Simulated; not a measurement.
# C(111) with OH on 75 % of the top atoms and H on the rest: bands and core levels, part 3 of 4

What would XPS and angle-resolved spectra of C(111) with OH on 75 % of the top atoms and H on the rest look like?

DFT, PBE, plane-wave PAW, scalar-relativistic; PAW set soft_1.

So far, gap on the k-mesh (eV): step 2 (relaxing the atoms) 2.36.

**3. Layer-resolved bands, DOS and potential (continued)**

Sums over each group's atoms; a table of it gives point samples, which can step over narrow peaks. DOS of the group against E, zero at the valence-band maximum; 7 of 14 lines; values in states/eV:

```
E (eV)  other layers: C 2p  adsorbate: O 2p  layer 2: C 2p  middle: C 2p  layer 3: C 2p  layer 1: C 2p  other layers: C 2s
   -24                   0                0              0             0              0              0                   0
   -22              4.4e-4           0.0433         0.0511       0.00304        0.00688          0.110              2.4e-4
   -20              0.0656          0.00109         0.0308        0.0380         0.0399         0.0344               0.160
   -18               0.256           0.0105         0.0975         0.203          0.173          0.156               0.630
   -16               0.637           0.0458          0.267         0.316          0.336          0.360                1.02
   -14               0.605           0.0823          0.278         0.310          0.351          0.376               0.827
   -12                1.07            0.259          0.769         0.656          0.530          0.333               0.559
   -10               0.545            0.424          0.271         0.316          0.277          0.333               0.314
    -8                2.07            0.662           1.02         0.909          0.980           1.12               0.304
    -6                2.67             1.09           1.33          1.05           1.31           1.09               0.168
    -4                2.85             1.65           1.07          1.45           1.32          0.897              0.0872
    -2                1.13             2.09          0.911         0.580          0.599          0.508              0.0336
     0              0.0206            0.186         0.0845        0.0349         0.0189         0.0504              1.8e-5
     2              3.5e-4           1.3e-5         5.5e-5        1.5e-4              0         1.2e-5              1.2e-4
     4              0.0873           0.0200         0.0110        0.0204         0.0256          0.101              0.0446
     6                1.29            0.281          0.540         0.649          0.777          0.879               0.657
```

Simulated valence spectra by photon energy, shown to 13 eV, since a deeper line would dwarf them at some energies; the 100 % can be that line's tail at the edge; this run's widths, added to any smearing of the DOS itself: Gaussian 0.6 eV, Lorentzian 0.05 eV plus 0.08 an eV of depth. The intensity by binding energy, zero at the valence-band maximum; values in % of the maximum within 13 eV:

| binding energy (eV) | 21.2 eV | 40.8 eV | 1253.6 eV | 1486.7 eV | 8047.8 eV |
| --- | --- | --- | --- | --- | --- |
| -1.0 | 1.61 | 1.95 | 2.44 | 2.38 | 2.10 |
| -0.5 | 2.56 | 3.25 | 3.17 | 3.04 | 2.44 |
| 0.0 | 9.12 | 13.2 | 7.81 | 7.12 | 3.74 |
| 0.5 | 20.4 | 30.4 | 16.3 | 14.7 | 6.52 |
| 1.0 | 26.9 | 36.8 | 20.9 | 19.0 | 9.46 |
| 1.5 | 42.0 | 55.1 | 31.9 | 29.1 | 15.2 |
| 2.0 | 62.1 | 78.2 | 45.2 | 41.3 | 21.9 |
| 2.5 | 75.1 | 88.9 | 51.9 | 47.5 | 26.0 |
| 3.0 | 81.1 | 90.5 | 55.6 | 51.4 | 30.5 |
| 3.5 | 85.9 | 88.8 | 59.9 | 56.0 | 37.3 |
| 4.0 | 88.4 | 90.9 | 69.3 | 65.6 | 48.0 |
| 4.5 | 95.1 | 98.1 | 80.5 | 76.6 | 58.6 |
| 5.0 | 99.8 | 99.8 | 83.7 | 79.9 | 62.1 |
| 5.5 | 96.7 | 94.2 | 81.4 | 77.9 | 61.9 |
| 6.0 | 88.3 | 84.5 | 78.1 | 75.2 | 61.8 |
| 6.5 | 83.8 | 79.6 | 79.7 | 77.1 | 65.3 |
| 7.0 | 73.1 | 70.3 | 76.6 | 74.4 | 64.6 |
| 7.5 | 66.1 | 63.7 | 74.9 | 73.0 | 64.5 |
| 8.0 | 63.1 | 61.9 | 74.4 | 72.6 | 64.2 |
| 8.5 | 60.8 | 63.7 | 76.8 | 74.8 | 65.4 |
| 9.0 | 54.0 | 60.4 | 76.5 | 74.6 | 65.5 |
| 9.5 | 40.7 | 47.0 | 70.1 | 68.9 | 63.0 |
| 10.0 | 32.3 | 38.2 | 71.7 | 71.1 | 68.0 |
| 10.5 | 30.6 | 38.6 | 86.8 | 86.5 | 85.0 |
| 11.0 | 24.8 | 40.1 | 98.4 | 98.3 | 97.7 |
| 11.5 | - | 37.6 | 99.3 | 99.4 | 99.6 |
| 12.0 | - | 32.1 | 91.7 | 91.9 | 92.9 |
| 12.5 | - | 26.1 | 83.6 | 84.0 | 85.9 |

Maxima picked by a test of local sharpness, so broad peaks and shoulders can be missing; peaks within 0.45 eV of a curve's cut are left out. Valence peaks, by row:

| photon energy (eV) | binding energy (eV) | height (% of the maximum within 13 eV) | main shell | its share (%) |
| --- | --- | --- | --- | --- |
| 21.2 | 5.12 | 100 | C 2p | 74.29 |
| 40.8 | 21.02 | 14.84 | O 2s | 43.93 |
| 40.8 | 14.97 | 21.38 | C 2p | 46.48 |
| 40.8 | 10.92 | 40.19 | C 2p | 51.34 |
| 40.8 | 8.67 | 64.21 | C 2p | 46.41 |
| 40.8 | 4.87 | 100 | C 2p | 50.03 |
| 40.8 | 2.82 | 90.78 | O 2p | 58.36 |
| 1254 | 21.07 | 195.4 | O 2s | 83.85 |
| 1254 | 15.22 | 121 | C 2s | 82.35 |
| 1254 | 11.32 | 100 | C 2s | 78.6 |
| 1254 | 8.77 | 78.09 | C 2s | 60.44 |
| 1254 | 6.52 | 79.75 | C 2s | 42.45 |
| 1254 | 5.02 | 83.75 | C 2s | 30.07 |
| 1487 | 21.07 | 199.6 | O 2s | 84.11 |
| 1487 | 15.22 | 122.5 | C 2s | 82.6 |
| 1487 | 11.32 | 100 | C 2s | 79.78 |
| 1487 | 8.77 | 76.1 | C 2s | 62.94 |
| 1487 | 6.52 | 77.16 | C 2s | 44.54 |
| 1487 | 5.07 | 79.92 | C 2s | 32.51 |
| 8048 | 21.07 | 231.4 | O 2s | 86.14 |
| 8048 | 15.27 | 130 | C 2s | 82.64 |
| 8048 | 11.37 | 100 | C 2s | 84.77 |
| 8048 | 8.77 | 66.36 | C 2s | 76.65 |
| 8048 | 7.67 | 64.76 | C 2s | 65.85 |
| 8048 | 6.67 | 65.65 | C 2s | 56.35 |
| 8048 | 5.22 | 62.43 | C 2s | 46.13 |

The planar mean, electrostatic potential oscillates, so the rows of the table below give means over windows of 1 Å about each position, cut where the curve ends. Its maxima inside the range that stand out by 2 % of the span (Å: eV): 7.3: -0.635, 9.4: -1.52, 11.5: -1.61, 13.4: -1.23, 17.9: 4.57. Its minima: 7.0: -1.41, 8.4: -19.5, 10.5: -19.6, 12.5: -19.6, 14.2: -6.31.

From the valence-band maximum. Table of planar mean, electrostatic potential by z; means over each step:

```csv
z (Å),"planar mean, electrostatic potential (eV)"
0,3.70
1,3.27
2,3.16
3,3.16
4,3.16
5,3.14
6,2.76
7,-0.502
8,-12.9
9,-8.73
10,-12.3
11,-9.83
12,-11.2
13,-10.7
14,-4.66
15,1.62
16,4.51
17,4.56
18,4.57
19,4.57
20,4.56
21,4.24
```

The intensity has structure finer than the step of the table below, so its rows give means over 1 eV, whole bins alone (the curve runs from -24.5 to 1.46 eV). Peaks (eV: height): O K -8.8: 53.9, -2.6: 99.9; O K, E along x -4.3: 112; O K, E along y -2.6: 171; O K, E along z -8.7: 82.2, -5.2: 87.7; C K -5.3: 99.9.

Shapes are the site's partial DOS without matrix elements, which overweights lines from ligand s bands. Intensity against emission energy less the core level's binding energy, zero at the valence-band maximum; means over each step; 7 of 8 lines; values in % of the unpolarised maximum:

```
emission energy less the core level's binding energy (eV)    O K  O K, E along x  O K, E along y  O K, E along z   C K  C K, E along x  C K, E along y
                                                      -24  0.785           0.739           0.410            1.21  1.19           0.974           0.974
                                                      -23   1.52            1.42           0.732            2.42  2.06            1.54            1.54
                                                      -22   2.49            2.44            1.20            3.84  3.34            2.46            2.43
                                                      -21   2.84            2.92            1.40            4.22  4.68            3.56            3.54
                                                      -20   1.86            1.90           0.945            2.73  5.80            5.17            5.16
                                                      -19   1.35            1.30           0.705            2.04  7.96            7.67            7.65
                                                      -18   1.44            1.28           0.728            2.32  10.7            10.8            10.8
                                                      -17   1.92            1.54           0.889            3.34  13.4            14.0            13.9
                                                      -16   2.74            2.07            1.20            4.97  16.5            17.5            17.4
                                                      -15   3.66            2.80            1.64            6.55  18.3            20.1            19.9
                                                      -14   4.93            3.96            2.26            8.58  18.5            20.9            20.5
                                                      -13   7.60            6.72            3.71            12.4  22.0            25.5            24.8
                                                      -12   13.4            11.6            6.33            22.4  32.6            34.1            34.1
                                                      -11   21.1            18.8            10.1            34.3  38.8            36.3            36.7
                                                      -10   28.4            30.5            16.2            38.4  33.8            33.5            34.0
                                                       -9   49.1            48.7            26.1            72.5  47.8            44.9            45.6
                                                       -8   42.9            42.1            25.9            60.5  63.3            60.5            61.0
                                                       -7   47.8            48.1            33.3            61.9  76.0            73.3            72.8
                                                       -6   59.9            58.6            45.9            75.3  91.2            89.4            89.7
                                                       -5   80.1            89.6            71.9            78.9  97.2            95.6            95.2
                                                       -4   80.8             104            97.7            41.2  86.9            87.9            89.0
                                                       -3   91.9             101             150            25.5  73.4            74.2            73.2
                                                       -2   90.0            95.4             155            19.6  47.3            49.2            47.5
                                                       -1   50.2            46.8            98.7            5.13  19.5            25.7            24.9
                                                        0   20.5            17.4            42.2            1.96  6.28            6.93            9.26
```

Sums over each group's atoms; left-over states aren't shared out by site. Site centres, by row:

| group | element | shell | occupied states | centre of occupied part (eV) | centre up to the window's top (eV) |
| --- | --- | --- | --- | --- | --- |
| adsorbate | O | 2s | 4.871 | -18.42 | -16.19 |
| adsorbate | O | 2p | 14.62 | -5.494 | -4.953 |
| adsorbate | H | 1s | 2.653 | -11.64 | -6.257 |
| layer 1 | C | 2s | 3.759 | -14.23 | -11.11 |
| layer 1 | C | 2p | 11.73 | -8.257 | -5.792 |
| layer 2 | C | 2s | 3.774 | -13.58 | -11.25 |
| layer 2 | C | 2p | 12.22 | -7.481 | -5.94 |
| layer 3 | C | 2s | 3.761 | -13.72 | -10.54 |
| layer 3 | C | 2p | 12.18 | -7.603 | -5.79 |
| middle | C | 2s | 3.759 | -13.71 | -10.61 |
| middle | C | 2p | 12.19 | -7.595 | -5.837 |
| other layers | C | 2s | 7.64 | -13.61 | -10.08 |
| other layers | C | 2p | 24.73 | -7.296 | -5.457 |
| other layers | H | 1s | 3.409 | -7.7 | -2.957 |

Window up to 7.5 eV. Shell moments, by row:

```csv
element,shell,occupied states an atom,centre of occupied part (eV),rms width of occupied part (eV),centre up to the window's top (eV),rms width up to the window's top (eV)
O,2s,1.624,-18.42,5.71,-16.19,8.854
O,2p,4.874,-5.494,3.722,-4.953,4.391
H,1s,0.7577,-9.422,5.645,-4.326,8.432
C,2s,0.9455,-13.74,4.436,-10.6,8.298
C,2p,3.044,-7.582,4.437,-5.71,6.283
```

The spectra weight each projected shell by its atomic cross section (Dirac–Hartree–Slater) and angular factor, for unpolarised light with the analyser at 60° from the beam. Broadening, on top of any smearing of the DOS itself: a Gaussian of 0.6 eV and a Lorentzian of 0.05 eV plus 0.08 times the binding energy (full widths), Fermi edge at 300 K. Each atom is damped by exp[−depth/(λ cos θ)], θ = 0° from the normal, λ from the universal curve. Curves are cut 10 eV under the photon energy, above any shell that the free atom's threshold puts out of reach, or at the lower edge of the window: 11.2 eV at 21.2 eV, 24.6 eV at 40.8 eV, 24.6 eV at 1253.6 eV, 24.6 eV at 1486.7 eV and 24.6 eV at 8047.8 eV. Dipole terms alone, which is rough above 3 keV; no background, satellites or final-state effects.

How the area divides among the shells (%):

| shell | 21.2 eV | 40.8 eV | 1253.6 eV | 1486.7 eV | 8047.8 eV |
| --- | --- | --- | --- | --- | --- |
| O 2s | 0.0 | 3.3 | 37.1 | 38.1 | 44.8 |
| O 2p | 23.6 | 39.5 | 8.3 | 7.2 | 1.6 |
| H 1s | 3.9 | 1.7 | 0.1 | 0.1 | 0.1 |
| C 2s | 1.7 | 9.6 | 49.1 | 50.0 | 52.6 |
| C 2p | 70.8 | 45.8 | 5.4 | 4.6 | 0.9 |

Cross sections used, in Mb an electron:

```csv
shell,21.2 eV,40.8 eV,1253.6 eV,1486.7 eV,8047.8 eV
O 2s,-,0.40,0.0015,9.4e-4,7.3e-6
O 2p,2.7,1.6,1.2e-4,6.3e-5,9.4e-8
H 1s,1.9,0.29,5.4e-6,3.0e-6,9.6e-9
C 2s,0.58,0.56,5.0e-4,3.1e-4,2.0e-6
C 2p,2.7,0.84,1.9e-5,9.8e-6,1.2e-8
```

Regions along c: top from 12.3 to 18.5 Å, middle from 9.2 to 12.3 Å, bottom from 3.0 to 9.2 Å. The top region's edge passes close to a layer, so the weights are only a guide.

States with weight above 0.08 nearest the zero at K of the zone, within the window kept, -6.8 to 7.0 eV (levels that the program groups as degenerate share a row):

```csv
E (eV),"weight, total","weight, top","weight, middle","weight, bottom"
-5.51,0.11,0.02,0.07,0.02
-5.43,0.31,0.03,0.12,0.16
-5.38,0.76,0.08,0.23,0.45
-5.11,0.52,0.20,0.19,0.13
-4.65,0.11,0.07,0.03,0.01
-3.90,0.12,0.10,0.03,0.00
-2.96,0.19,0.17,0.02,0.00
-2.72,0.13,0.11,0.01,0.00
-2.53,0.16,0.14,0.02,0.00
-2.19,0.12,0.11,0.01,0.00
```

States with weight above 0.08 nearest the zero at Γ of the zone, within the window kept, -6.8 to 7.0 eV (levels that the program groups as degenerate share a row):

```
E (eV)  weight, total  weight, top  weight, middle  weight, bottom
 -2.71           0.79         0.37            0.37            0.05
 -2.40           0.92         0.09            0.60            0.23
 -2.18           0.75         0.16            0.34            0.25
 -2.12           0.91         0.20            0.41            0.31
 -1.55           0.40         0.14            0.08            0.18
 -1.38           0.96         0.30            0.19            0.47
 -0.87           0.79         0.10            0.26            0.42
 -0.43           0.98         0.25            0.46            0.27
  0.00           0.79         0.43            0.28            0.07
  2.36           1.00         0.01            0.05            0.85
```

States with weight above 0.08 nearest the zero at M of the zone, within the window kept, -6.8 to 7.0 eV (levels that the program groups as degenerate share a row):

```
E (eV)  weight, total  weight, top  weight, middle  weight, bottom
 -4.32           0.25         0.09            0.07            0.08
 -3.93           0.54         0.07            0.24            0.23
 -3.90           0.33         0.06            0.12            0.16
 -3.66           0.28         0.04            0.12            0.11
 -3.64           0.13         0.03            0.06            0.04
 -3.47           0.24         0.07            0.11            0.07
 -3.45           0.30         0.09            0.13            0.07
 -2.72           0.44         0.30            0.12            0.02
 -2.18           0.12         0.10            0.02            0.00
 -1.55           0.18         0.16            0.02            0.00
```

The largest force component on a free atom is 0.007 eV/Å, so the atoms are at rest for these settings too.

The run (SCF, states at listed k-points and DOS, PBE, H8C24O3, 35 atoms, k-mesh 6×6×1, cutoff 420 eV) took 2.5 min on 4 threads of Arm Neoverse V1, shared host.

(Part 3 of 4 ends here.)

[Logs are printed without paths, hosts, clocks, repeated set-up lines and the standing remarks that a program may print on its own settings, such as how far it seeks lower states.]

[Hosts, paths, dates, database ids (printed as entryN), source tags and the programs' standing remarks are cut or masked in the printed files.]

[Maps of the electrostatic potential energy from the program leave out the sawtooth potential of an applied field or a dipole correction, so their vacuum need not be flat; work functions include it.]
